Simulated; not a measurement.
Ca2TeSe, ordered on the rocksalt lattice (R-3m) with 4 atoms a cell, relaxed with r2SCAN: 8 runs in a PAW code, each a construction of maximally localised Wannier functions. The symmetry is R-3m (No. 166, trigonal); conventional cell a = 4.349 Å, c = 21.387 Å, 29.20 Å³ an atom. Se has 6 Ca at 3.01 Å; Te has 6 Ca at 3.15 Å; Ca has 3 Se at 3.01 Å and 3 Te at 3.15 Å. These are computed values for a spin-unpolarised cell that may be hypothetical; none is a measurement.

```
CELL_PARAMETERS angstrom
2.17460 1.25551 7.12899
-2.17460 1.25551 7.12899
0.00000 -2.51102 7.12899
ATOMIC_POSITIONS crystal
Se 0.00000 0.00000 0.00000
Te 0.50000 0.50000 0.50000
Ca 0.25538 0.25538 0.25538
Ca 0.74462 0.74462 0.74462
```

Windows count from the top of the filled bands; a dash means that no such window was set (without an outer window there is no disentanglement). Rows marked drawn have settings drawn at random (some not listed).

| functional | SCF mesh | trial orbitals | functions | mesh | window (eV) | frozen (eV) | settings | Ω total (Å²) | Ω invariant (Å²) | largest spread (Å²) | least projectability | interpolation miss of the model's filled bands (eV, to the nearest computed level) |
| --- | --- | --- | --- | --- | --- | --- | --- | --- | --- | --- | --- | --- |
| PBE | 6×6×6 | Se s, Se p, Te s, Te p | 8 | 4×4×4 | – | – | chosen | 16.29 | 13.58 | 2.24 | 0.91 | 0.093 |
| PBE | 6×6×6 | Se p, Te p | 6 | 4×4×4 | – | – | chosen | 16.04 | 15.85 | 3.05 | 0.90 | 0.095 |
| r2SCAN | 6×6×6 | Se p, Te p | 6 | 4×4×4 | – | – | chosen | 15.48 | 15.31 | 2.94 | 0.90 | 0.075 |
| HSE06 | 4×4×4 | Se s, Se p, Te s, Te p | 8 | 4×4×4 | – | – | chosen | 15.67 | 12.94 | 2.16 | 0.93 | – |
| HSE06 | 4×4×4 | Se p, Te p | 6 | 4×4×4 | – | – | chosen | 15.44 | 15.29 | 2.94 | 0.90 | – |
| PBE | 6×6×6 | Se p, Te p (loose tolerance) | 6 | 4×4×4 | – | – | drawn | 16.04 | 15.85 | 3.05 | 0.90 | 0.095 |

**Question.** Estimate from these rows what the further settings give.

| functional | SCF mesh | trial orbitals | functions | mesh | window (eV) | frozen (eV) | settings |
| --- | --- | --- | --- | --- | --- | --- | --- |
| PBE | 6×6×6 | Se s, Se p, Te s, Te p | 8 | 6×6×6 | – | – | chosen |
| r2SCAN | 6×6×6 | Se s, Se p, Te s, Te p | 8 | 4×4×4 | – | – | chosen |

**Answer.**
```json
{"functional": "PBE", "SCF mesh": "6×6×6", "trial orbitals": "Se s, Se p, Te s, Te p", "functions": "8", "mesh": "6×6×6", "window (eV)": "–", "frozen (eV)": "–", "settings": "chosen", "Ω total (Å²)": "17.21", "Ω invariant (Å²)": "14.48", "largest spread (Å²)": "2.38", "least projectability": "0.91", "interpolation miss of the model's filled bands (eV, to the nearest computed level)": "0.025"}
{"functional": "r2SCAN", "SCF mesh": "6×6×6", "trial orbitals": "Se s, Se p, Te s, Te p", "functions": "8", "mesh": "4×4×4", "window (eV)": "–", "frozen (eV)": "–", "settings": "chosen", "Ω total (Å²)": "15.71", "Ω invariant (Å²)": "12.99", "largest spread (Å²)": "2.16", "least projectability": "0.92", "interpolation miss of the model's filled bands (eV, to the nearest computed level)": "0.075"}
```

A dash in the last column means that the miss wasn't evaluated.

For Se s, Se p, Te s, Te p with PBE the spread goes 16.29 Å² (4×4×4), 17.21 Å² (6×6×6): finite differences on a coarse mesh understate it.

No spin-orbit coupling is included; it can move band edges with weight on the heavy atoms by tenths of an eV.

Time and hardware: 8 timed runs behind this (inputs of 4 atoms) took 4.6 s to 2.3 min of wall time each (median 8 s), on 4 threads of Arm Neoverse V2. Launch command: `dft run input.yaml --threads 4 --pin off --max-ram 3686MiB --backend cpu --events-out ev --progress --plain --runs-dir out`. The hosts were shared, so the times are rough. The program was a development build.
